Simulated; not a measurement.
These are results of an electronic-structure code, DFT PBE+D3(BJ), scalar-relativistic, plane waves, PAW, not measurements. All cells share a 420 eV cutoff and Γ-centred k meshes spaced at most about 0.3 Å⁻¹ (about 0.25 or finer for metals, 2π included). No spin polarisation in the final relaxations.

Temperature and zero-point effects are left out. All come from trial cells, and lower structures may exist.

Task: Order these relaxed structures of CuB by energy, lowest first, with the energy over the lowest of them.
1.

```
CELL_PARAMETERS angstrom
2.57706 0.00000 0.00000
0.00000 2.57706 0.00000
0.00000 0.00000 2.57706
ATOMIC_POSITIONS crystal
Cu 0.00000 0.00000 0.00000
B 0.50000 0.50000 0.50000
```

2.

```
CELL_PARAMETERS angstrom
3.09560 0.00000 0.00000
-1.54780 2.68086 0.00000
0.00000 0.00000 2.29785
ATOMIC_POSITIONS crystal
Cu 0.00000 0.00000 0.50000
B 0.33333 0.66667 0.00000
```

Result: 2 (0 meV/atom), 1 (153 meV/atom). Forms: 2 tungsten carbide type, P-6m2; 1 caesium chloride type, Pm-3m. Counting B atoms around Cu (those within 1.25 times the shortest such distance or 1.15 times the sum of covalent radii, 1.27 where that leaves under three): cell 2 has Cu 6; cell 1 has Cu 8. Even the lowest lies +0.67 eV/atom against the elements.

Cells relaxed within their symmetry can be saddle points. The P-6m2 cell of CuB came from shaking the Pm-3m one. Some structure types and database cells were kept out of the candidates from the start, so a known form may be missing.

Timing: of two of the runs behind this (PBE+D3(BJ) cell relaxation; inputs of 2 atoms), the shorter took 5.9 min of wall time and the longer 14 min, on one thread of Intel Xeon at 2.5 GHz (Skylake/Cascade Lake). Launch command: `dft run input.yaml --threads 1 --pin off --max-ram 2560MiB --backend cpu --events-out ev --progress --plain --runs-dir out`. The hosts were shared, so the times are rough. The program was a development build.
